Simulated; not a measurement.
Method: DFT PBE, scalar-relativistic, plane waves, PAW. All cells share a 420 eV cutoff and Γ-centred k meshes spaced about 0.3 Å⁻¹ or finer (0.25 for metals, 2π included). Collinear spin where magnetic atoms keep a moment.

All energies are static (0 K, no zero-point motion).

Two relaxed structures of Mo5Rh:

A. (no moments)

```yaml
crystal:
  lattice:
    - [3.18400, 0.00000, 0.00000]
    - [0.00000, 3.18400, 0.00000]
    - [0.00000, 0.00000, 18.44205]
  atoms:
    - { symbol: Mo, position: [0.00000, 0.50000, 0.11511] }
    - { symbol: Mo, position: [0.50000, 0.00000, 0.20214] }
    - { symbol: Mo, position: [0.50000, 0.00000, 0.88489] }
    - { symbol: Mo, position: [0.00000, 0.50000, 0.79787] }
    - { symbol: Mo, position: [0.50000, 0.00000, 0.71458] }
    - { symbol: Mo, position: [0.00000, 0.50000, 0.62671] }
    - { symbol: Mo, position: [0.50000, 0.00000, 0.54354] }
    - { symbol: Mo, position: [0.00000, 0.50000, 0.28542] }
    - { symbol: Mo, position: [0.50000, 0.00000, 0.37329] }
    - { symbol: Mo, position: [0.00000, 0.50000, 0.45646] }
    - { symbol: Rh, position: [0.50000, 0.00000, 0.04527] }
    - { symbol: Rh, position: [0.00000, 0.50000, 0.95473] }
```

B. (ferromagnetic moments up to 0.3 μB)

```yaml
crystal:
  lattice:
    - [4.44512, 0.00000, 0.00000]
    - [-2.22256, 3.84959, 0.00000]
    - [0.00000, 0.00000, 5.45956]
  atoms:
    - { symbol: Mo, position: [0.00000, 0.00000, 0.50000] }
    - { symbol: Mo, position: [0.33333, 0.66667, 0.32592] }
    - { symbol: Mo, position: [0.33333, 0.66667, 0.81801] }
    - { symbol: Mo, position: [0.66667, 0.33333, 0.67408] }
    - { symbol: Mo, position: [0.66667, 0.33333, 0.18199] }
    - { symbol: Rh, position: [0.00000, 0.00000, 0.00000] }
```

Task: Which form is favoured at zero pressure, and by what margin per atom?

Result: A is lower, by 103 meV/atom. A has Mo and Rh ordered on bcc sites, space group P4/nmm (No. 129), 15.6 Å³/atom and no gap on its mesh; B has Mo and Rh ordered on bcc sites, space group P-3m1 (No. 164), 15.6 Å³/atom and no gap. Counting all near atoms (those within 1.25 times the shortest distance at each site; a plus sign parts nearer from farther groups; a slash parts the counts of unlike sites), A has Mo 14/8+6, Rh 14 and B has Mo 8+6, Rh 8+6. Their magnetic states differ too. Both come from trial cells of a structure search.

Another magnetic order may lie lower. Trial moments fell under 0.15 μB along the way in P4/nmm; another start might hold them. With atoms moved at random, A came back. B had no clear such test and can be a saddle point.

Wall times, where recorded: PBE single point (12 atoms), 52 s on one thread; PBE cell relaxation (2 runs, 6 to 12 atoms), 4.7 to 6.7 min each on one thread; PBE phonon run, 12 min on 3 threads. They ran on Intel Xeon Platinum 8259CL (Skylake/Cascade Lake). Launch command of the longest: `dft run input.yaml --threads 3 --pin off --max-ram 7680MiB --backend cpu --events-out ev --progress --plain --runs-dir out`. This isn't a like-for-like benchmark. The hosts were shared, and the program was a development build.
